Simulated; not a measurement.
Zincblende SrTe, relaxed with r2SCAN, was run under altered settings. All numbers are computed, without spin polarisation but where a row says otherwise.

```
CELL_PARAMETERS angstrom
0.00000 3.72483 3.72483
3.72483 0.00000 3.72483
3.72483 3.72483 0.00000
ATOMIC_POSITIONS crystal
Sr 0.00000 0.00000 0.00000
Te 0.25000 0.25000 0.25000
```

The base run's other keys:
```yaml
kpoints:
  mp_grid: { grid: [4, 4, 4] }
hamiltonian:
  xc: hse06
scf:
  occupations: { method: fixed }
  n_extra_bands: 4
```

It takes 12 iterations with 1989 plane waves at 420 eV and 8 k points, and leaves a mean stress of 0.00 GPa. The gap over this mesh is 3.563 eV. It ran on 4 threads of Arm Neoverse V2, on a shared host.

Outcomes, with energy and stress as changes against the base:
```csv
setting,outcome,ΔF (meV/atom),Δ mean stress (GPa),gap on the mesh (eV),iterations,wall time
hamiltonian.xc: wpbeh,converged,–,+0.1,3.474,13,8.8 s
hamiltonian.xc: r2scan50 (cutoff then 500 eV),converged,–,-0.2,5.672,16,15 s
hamiltonian.xc: cam_b3lyp,converged,–,+0.3,6.115,14,10 s
"PBE hybrid, exx coeff 1.5, omega 0.5 1/Å",refused,–,–,–,–,0.01 s
scf.n_extra_bands: 5000,refused,–,–,–,–,0.54 s
scf.n_bands: 12,refused,–,–,–,–,0.01 s
```
A dash marks a value that wasn't obtained or can't be compared. Stress is positive in compression. The base took 8.7 s.

- hamiltonian.xc: wpbeh. The mean stress moves by +0.1 GPa and the gap on the mesh by -0.088 eV (to 3.474). It's another functional on the same cell, so totals aren't comparable.
- hamiltonian.xc: r2scan50. The cutoff follows the functional, from 420 to 500 eV. The mean stress moves by -0.2 GPa and the gap on the mesh by +2.110 eV (to 5.672). It's another functional on the same cell, so totals aren't comparable.
- hamiltonian.xc: cam_b3lyp. The mean stress moves by +0.3 GPa and the gap on the mesh by +2.552 eV (to 6.115). It's another functional on the same cell, so totals aren't comparable.
- PBE hybrid, exx coeff 1.5, omega 0.5 1/Å. The input is refused before any iteration. Error: invalid value for `hamiltonian.xc.exx.coeff`: must be finite and in (0, 1]; got 1.5
- scf.n_extra_bands: 5000. The input is refused before any iteration. Error: inconsistent input (scf.n_extra_bands, basis.ecutwfc, kpoints): n_bands = 5013 exceeds the smallest per-k basis n_pw = 1984 (k-point 7, counted from 0 among those solved) — raise basis.ecutwfc or lower scf.n_extra_bands
- scf.n_bands: 12. The program doesn't start. Error: YAML parse error: line 16 column 3: unknown field `n_bands`, expected one of max_iter, algorithm, n_extra_bands, self_checks, convergence, lower_state_search, omitted_lower_state_checks, lower_solution_reach, mixing, occupations, eigensolver, initial_density, exx

Spin-orbit coupling is left out, which matters wherever the heavy atoms make up the band edges.

The program warns that its thresholds are loose for a hybrid's stress.

The meshes of the hybrids are coarse, so their gaps aren't converged to the digits shown.
